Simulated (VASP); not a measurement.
A run of VASP 6.6.1 is set up as follows.

File INCAR:

```
SYSTEM = CeO
ALGO = Normal ; EDIFF = 1E-6
ENCUT = 520 ; ISIF = 2
ISMEAR = 0 ; ISPIN = 2
LASPH = .TRUE. ; LCHARG = .FALSE.
LDAU = .TRUE. ; LDAUJ = 0 0
LDAUL = 3 -1 ; LDAUPRINT = 1
LDAUTYPE = 2 ; LDAUU = 3 0
LMAXMIX = 6 ; LORBIT = 11
LREAL = .FALSE. ; LWAVE = .FALSE.
MAGMOM = 1 0 ; NBANDS = 20
NELM = 150 ; PREC = Accurate
SIGMA = 0.05
```

KPOINTS

```
k-points
0
G
  7 7 7
  0 0 0
```

POSCAR

```
CeO
1.0
    2.8880971600      0.0000000000      0.0000000000
    0.0000000000      2.8880971600      0.0000000000
    0.0000000000      0.0000000000      2.8880971600
Ce O
1 1
Direct
    0.0000000000      0.0000000000      0.0000000000
    0.5000000000      0.5000000000      0.5000000000
```

Potentials or basis: VASP PAW LDA potentials, release 64 (Ce, O).

Command:

```bash
$ cat potpaw_LDA.64/Ce/POTCAR potpaw_LDA.64/O/POTCAR > POTCAR
$ mpirun -np 1 vasp_std > vasp.out
```

Predict the net moment.

0.98 μB per cell.

Predict the pressure.

36.2 GPa.

Estimate the band gap on the k mesh.

none (metal or under the smearing width).

Eigenvalues of the final occupation matrices:
```
    site  spin  trace                         eigenvalues
site 1 f     1   1.01  0.02 0.02 0.02 0.04 0.30 0.30 0.30
site 1 f     2   0.19  0.01 0.02 0.02 0.03 0.03 0.03 0.04
```

Caveat: the magnetic or orbital state may not be the lowest; the pressure on the cell as given is tens of GPa; spin-orbit coupling is left out, which moves the levels of the heavy elements. The state reached can hang on the start; a lower one may exist.

The LDA+U single point behind this (2 atoms in its input) needed 19 s of wall time on one MPI rank of AMD EPYC 9R45 (Zen 5). The host was shared with other jobs, which can slow a run.
